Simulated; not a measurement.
# Molecular dynamics of CaCu5-type ThCo₅

Level of theory: DFT, PBE, scalar-relativistic, collinear spin; plane waves to 420 eV with PAW datasets, 3×3×2 k-mesh, Gaussian smearing of 0.05 eV; PAW files: the program's generated set soft_2.

The start was a prototype's sites filled with these elements; the Crystallography Open Database holds the compound in this structure.

A 1×1×2 supercell of the relaxed crystal (12 atoms) starts from its ideal positions with Maxwell–Boltzmann velocities for 900 K; NVE (no thermostat), time step 1.5 fs.

```xyz
12
Lattice="4.946 0.000 0.000 -2.473 4.284 0.000 0.000 0.000 8.021" Properties=species:S:1:pos:R:3 pbc="T T T"
Th    0.000    0.000    0.000
Co    0.000    2.856    0.000
Co    2.473    1.428    0.000
Co    2.473    0.000    2.005
Co    1.237    2.142    2.005
Co   -1.237    2.142    2.005
Th    0.000    0.000    4.011
Co    0.000    2.856    4.011
Co    2.473    1.428    4.011
Co    2.473    0.000    6.016
Co    1.237    2.142    6.016
Co   -1.237    2.142    6.016
```

Starting moments (μB, in the order of the atoms): 0.0, 1.42, 1.42, 1.58, 1.58, 1.58, 0.0, 1.42, 1.42, 1.58, 1.58, 1.58.

Problem. How do temperature, potential energy and pressure develop over the first steps?

Solution. Kinetic energy flows into the lattice: the temperature goes from 900 K to 405 K after 30 fs and is still falling, with the potential energy 59 meV/atom over the start. All atoms start at the bottom of their wells, so equipartition hands about half of the kinetic energy to the potential: the mean over the second half of the steps is 572 K against 450 K for an even split, though the first swing isn't over yet. The run is far too short for thermal averages. The temperature counts 3N − 3 degrees of freedom, and the pressure holds the kinetic part.

| t (fs) | T (K) | E_pot − E_pot(0) (meV/atom) | P (GPa) | rms shift (Å) | drift of the conserved energy (meV/atom) |
| --- | --- | --- | --- | --- | --- |
| 0.0 | 900 | 0.0 | 0.24 | 0.000 | 0.00 |
| 1.5 | 898 | 0.2 | 0.25 | 0.008 | 0.00 |
| 3.0 | 893 | 0.8 | 0.28 | 0.017 | 0.00 |
| 4.5 | 884 | 1.9 | 0.33 | 0.025 | 0.00 |
| 6.0 | 872 | 3.3 | 0.40 | 0.033 | 0.00 |
| 7.5 | 857 | 5.0 | 0.49 | 0.041 | 0.00 |
| 9.0 | 839 | 7.2 | 0.59 | 0.049 | 0.00 |
| 10.5 | 818 | 9.7 | 0.70 | 0.057 | 0.00 |
| 12.0 | 794 | 12.5 | 0.82 | 0.065 | 0.01 |
| 13.5 | 768 | 15.7 | 0.95 | 0.073 | 0.01 |
| 15.0 | 739 | 19.1 | 1.09 | 0.080 | 0.01 |
| 16.5 | 708 | 22.7 | 1.23 | 0.088 | 0.01 |
| 18.0 | 676 | 26.6 | 1.38 | 0.095 | 0.02 |
| 19.5 | 642 | 30.6 | 1.53 | 0.102 | 0.02 |
| 21.0 | 608 | 34.7 | 1.68 | 0.109 | 0.02 |
| 22.5 | 573 | 38.8 | 1.83 | 0.115 | 0.02 |
| 24.0 | 538 | 43.0 | 1.97 | 0.121 | 0.03 |
| 25.5 | 503 | 47.1 | 2.11 | 0.128 | 0.03 |
| 27.0 | 469 | 51.1 | 2.24 | 0.133 | 0.03 |
| 28.5 | 436 | 55.0 | 2.36 | 0.139 | 0.04 |
| 30.0 | 405 | 58.7 | 2.47 | 0.144 | 0.04 |

Positions (Å) and forces (eV/Å) at t = 24.0 fs:

```xyz
12
Lattice="4.946 0.000 0.000 -2.473 4.284 0.000 0.000 0.000 8.021" Properties=species:S:1:pos:R:3:forces:R:3 pbc="T T T"
Th   -0.043    0.035    0.023    0.542   -0.907   -0.274
Co    0.052    2.665   -0.043   -0.031    0.763    0.090
Co    2.595    1.345    0.013   -0.783    0.345   -0.156
Co    2.485    0.048    2.007   -0.027   -0.019    0.123
Co    1.253    2.228    1.966    0.239   -0.227    0.422
Co   -1.225    2.246    1.905   -0.183   -0.208    1.096
Th    0.056    0.047    3.995   -0.729   -0.479   -0.313
Co   -0.032    2.786    4.061    0.053    0.114   -0.853
Co    2.391    1.381    4.165    0.701    0.310   -1.520
Co    2.387   -0.083    5.969    0.245    0.008    0.790
Co    1.203    2.113    5.945    0.159    0.118    1.073
Co   -1.269    2.080    6.069   -0.186    0.183   -0.479
```

Run time: 5.2 min on 8 threads of Arm Neoverse V1, with other jobs on the host, peak memory 1.3 GiB.

Spin–orbit coupling, which matters for such heavy elements, is left out. The k-mesh is coarse, so small energy differences aren't converged.
